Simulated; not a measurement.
All numbers below come from DFT PBE, scalar-relativistic, plane waves, PAW. All cells share a 420 eV cutoff and Γ-centred k meshes spaced at most about 0.3 Å⁻¹ (about 0.25 or finer for metals, 2π included). No spin polarisation.

All energies are static (0 K, no zero-point motion).

Two relaxed structures of Ge4I:

A.

```xyz
5
Lattice="5.3845 0.0000 0.0000 -2.6922 4.6631 0.0000 0.0000 0.0000 6.8000" Properties=species:S:1:pos:R:3 pbc="T T T"
Ge    2.6922    0.0000    3.6304
Ge   -1.3461    2.3315    3.6304
Ge    1.3461    2.3315    3.6304
Ge    0.0000    0.0000    4.8177
I     0.0000    0.0000    0.7126
```

B.

```xyz
5
Lattice="2.7459 -1.7813 0.0000 2.7459 1.7813 0.0000 -1.1353 0.0000 12.9907" Properties=species:S:1:pos:R:3 pbc="T T T"
Ge    2.0255    0.0000    9.3862
Ge    3.9831    0.0000    7.5093
Ge    0.3733    0.0000    5.4814
Ge    2.3309    0.0000    3.6045
I     0.0000    0.0000    0.0000
```

Question: Which is lower in energy, and by how much?

Answer: They are level within the accuracy (3 meV/atom apart, with B the lower in these runs). A has space group P6mm (No. 183), 34.1 Å³/atom and no gap on its mesh; B has space group C2/m (No. 12), 25.4 Å³/atom and no gap. Counting Ge atoms around I (those within 1.25 times the shortest such distance or 1.15 times the sum of covalent radii; a plus sign parts nearer from farther groups; the shortest distance is added where it is long for a bond), A has I 1 and B has I 6+2 from 4.0 Å. Even the lower one lies +0.37 eV/atom against the reference forms of the elements (uncorrected), so neither is stable at this level. In A, around Ge on a site of symmetry 2mm lie 4 Ge at 2.69 Å and 2 Ge at 2.94 Å; around Ge on a site of symmetry 6mm lie 1 I at 2.69 Å and 6 Ge at 2.94 Å; I has 1 Ge at 2.69 Å. In B, around Ge on its first site lie 3 Ge at 2.71 Å; around Ge on its second site lie 6 Ge at 2.71–2.83 Å; I is surrounded by 4 I at 3.27 Å and 2 I at 3.56 Å. Both come from invented guesses. The lowest form computed isn't among them: it has space group Imm2 (No. 44), 27.0 Å³/atom and lies 216 meV/atom below the best shown.

The k mesh leaves some 4 meV/atom of noise in the energy of each metallic cell. No dispersion correction is applied, so the spacing and binding between layers, chains or molecules are poorly described (P6mm, C2/m), and this can change margins and order among such cells. These runs have no spin–orbit coupling, which can matter for I. Cells relaxed within their symmetry can be saddle points. Some structure types and database cells were kept out of the candidates from the start, so a known form may be missing.
